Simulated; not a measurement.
# HfAs (antiNiAs structure)

Level of theory: DFT, PBE, scalar-relativistic, no spin polarisation; plane waves to 420 eV with PAW datasets, 10×10×6 k-mesh, Gaussian smearing of 0.05 eV; PAW files: the program's generated set soft_2.

```
CELL_PARAMETERS angstrom
3.70733 0.00000 0.00000
-1.85367 3.21064 0.00000
0.00000 0.00000 6.75352
ATOMIC_POSITIONS crystal
Hf 0.33333 0.66667 0.25000
Hf 0.66667 0.33333 0.75000
As 0.00000 0.00000 0.00000
As 0.00000 0.00000 0.50000
```

The cell came from substitution into a structure type; no database entry of this phase was matched, which doesn't show that none exists.

The geometry was relaxed with PBE and stays fixed; the gap of the first row includes a band path, the others are on their meshes. A negative pressure means that the level wants a smaller cell.

```json
{"level": "PBE", "k-mesh": "10×10×6", "gap (eV)": "metal", "P (GPa)": "0.0", "f electrons (Löwdin)": "14.00", "rough cost (core-min)": "–"}
```

Q: One more run on this cell gave a gap of zero (metallic), a pressure of -4.6 GPa. Which level was it?
A. PBEsol (10×10×6)
B. PBE with spin–orbit coupling (10×10×6)
C. r²SCAN (10×10×6, 500 eV)
D. LDA (10×10×6)

A: A.

Q: One more run on this cell gave a gap of zero (metallic), a pressure of -1.7 GPa. Which level was it?
A. LDA (10×10×6)
B. PBE with spin–orbit coupling (10×10×6)
C. r²SCAN (10×10×6, 500 eV)
D. PBEsol (10×10×6)

A: C.

The levels offered and not asked for:
| level | k-mesh | gap (eV) | P (GPa) | f electrons (Löwdin) | rough cost (core-min) |
| --- | --- | --- | --- | --- | --- |
| PBE with spin–orbit coupling | 10×10×6 | metal | -0.1 | 14.00 | 3 |
| LDA | 10×10×6 | metal | -7.7 | 14.00 | 0.28 |

**Reading the ladder.**

To first order a pressure P at this geometry moves the equilibrium volume by ΔV/V ≈ P/B0, with B0 = 121 GPa from PBE's equation of state: r²SCAN −1.70/120.9 = −1.4 %, about 19.8 Å³/atom; PBEsol −4.59/120.9 = −3.8 %, about 19.3 Å³/atom; LDA −7.74/120.9 = −6.4 %, about 18.8 Å³/atom (from 20.10). These are estimates, not relaxations, and those over 6 % overshoot where the cell shrinks, since it stiffens.

The pressures rise from LDA over PBEsol to PBE. The gradient terms favour an uneven density and so weaken the binding; PBEsol's are smaller than PBE's, and LDA has none.

Pressures are a third of the stress tensor's trace; costs are rough, on shared cores (Arm Neoverse V1).
